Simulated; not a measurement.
A single layer of V$_{2}$N after relaxation (a trial structure of the M2X type):

```
CELL_PARAMETERS angstrom
2.86735 0.00000 0.00000
-1.43367 2.48319 0.00000
0.00000 0.00000 30.00000
ATOMIC_POSITIONS crystal
V 0.33333 0.66667 0.53480
V 0.66667 0.33333 0.46520
N 0.00000 0.00000 0.50000
```

These are results of an electronic-structure code, DFT PBE+D3(BJ), scalar-relativistic, plane waves, PAW, not measurements. Cutoff 420 eV; k points 18×18×1 on the computed 3-atom cell (Γ-centred); Gaussian smearing, width 0.10 eV; no spin polarisation. No periodic images along c.

```
Band gap on the sampled k points : none (metal)
Work function                    : 4.75 eV
Bader charges (e)                : V1 0.88, V2 0.88, N3 -1.76
```

Path Γ–M–K–Γ, 16 steps a segment; levels in eV from the Fermi level, bands counted among those of the PAW valence electrons:

```tsv
k (1/Å)	point	band 15	band 16	band 17	band 18	band 19	band 20
0.000	Γ	-0.70	-0.66	-0.56	0.48	0.48	1.34
0.079		-0.69	-0.59	-0.54	0.45	0.48	1.35
0.158		-0.65	-0.56	-0.51	0.40	0.47	1.36
0.237		-0.60	-0.58	-0.44	0.39	0.46	1.39
0.316		-0.70	-0.50	-0.33	0.43	0.48	1.45
0.395		-0.81	-0.40	-0.20	0.52	0.52	1.53
0.474		-0.88	-0.28	-0.03	0.59	0.62	1.59
0.553		-0.90	-0.15	0.14	0.70	0.75	1.63
0.633		-0.89	-0.01	0.30	0.84	0.88	1.66
0.712		-0.85	0.15	0.46	1.01	1.01	1.67
0.791		-0.79	0.32	0.59	1.13	1.18	1.69
0.870		-0.71	0.49	0.72	1.21	1.33	1.71
0.949		-0.61	0.68	0.84	1.25	1.44	1.75
1.028		-0.51	0.85	0.94	1.27	1.48	1.84
1.107		-0.40	1.02	1.02	1.28	1.45	1.80
1.186		-0.31	1.06	1.17	1.30	1.39	1.74
1.265	M	-0.28	1.07	1.27	1.31	1.32	1.71
1.311		-0.29	1.06	1.22	1.29	1.35	1.77
1.356		-0.30	1.01	1.13	1.27	1.39	1.87
1.402		-0.32	0.89	1.09	1.25	1.43	1.93
1.448		-0.36	0.76	1.08	1.25	1.48	1.95
1.493		-0.40	0.64	1.06	1.24	1.54	1.97
1.539		-0.46	0.53	1.05	1.23	1.60	1.98
1.585		-0.53	0.44	1.03	1.22	1.66	1.99
1.630		-0.60	0.38	1.01	1.21	1.73	2.00
1.676		-0.68	0.32	0.99	1.18	1.80	2.01
1.722		-0.76	0.28	0.97	1.16	1.86	2.02
1.767		-0.83	0.26	0.95	1.12	1.92	2.02
1.813		-0.91	0.24	0.93	1.08	1.98	2.03
1.859		-0.98	0.23	0.92	1.04	2.02	2.04
1.904		-1.06	0.22	0.92	1.01	2.05	2.05
1.950		-1.13	0.22	0.92	0.97	2.06	2.07
1.996	K	-1.19	0.22	0.94	0.94	2.07	2.07
2.087		-1.00	0.22	0.91	1.02	2.04	2.07
2.178		-0.87	0.22	0.91	1.14	1.96	2.03
2.269		-0.79	0.20	0.92	1.27	1.86	1.95
2.361		-0.75	0.14	0.91	1.38	1.73	1.82
2.452		-0.70	0.02	0.85	1.44	1.56	1.69
2.543		-0.65	-0.16	0.76	1.37	1.47	1.56
2.635		-0.59	-0.38	0.62	1.15	1.42	1.49
2.726		-0.59	-0.52	0.47	0.91	1.27	1.49
2.817		-0.76	-0.46	0.31	0.69	1.10	1.49
2.909		-0.85	-0.43	0.14	0.51	0.91	1.49
3.000		-0.86	-0.45	-0.04	0.42	0.72	1.48
3.091		-0.78	-0.51	-0.22	0.40	0.56	1.46
3.183		-0.65	-0.58	-0.38	0.42	0.44	1.43
3.274		-0.64	-0.56	-0.48	0.40	0.45	1.39
3.365		-0.69	-0.58	-0.54	0.44	0.47	1.35
3.456	Γ	-0.70	-0.66	-0.56	0.48	0.48	1.34
```

Spin polarisation was left out, and a magnetic state may lie lower.

Cost: 1 run of about 1.2 core-minutes, on Arm Neoverse V2 (shared hosts).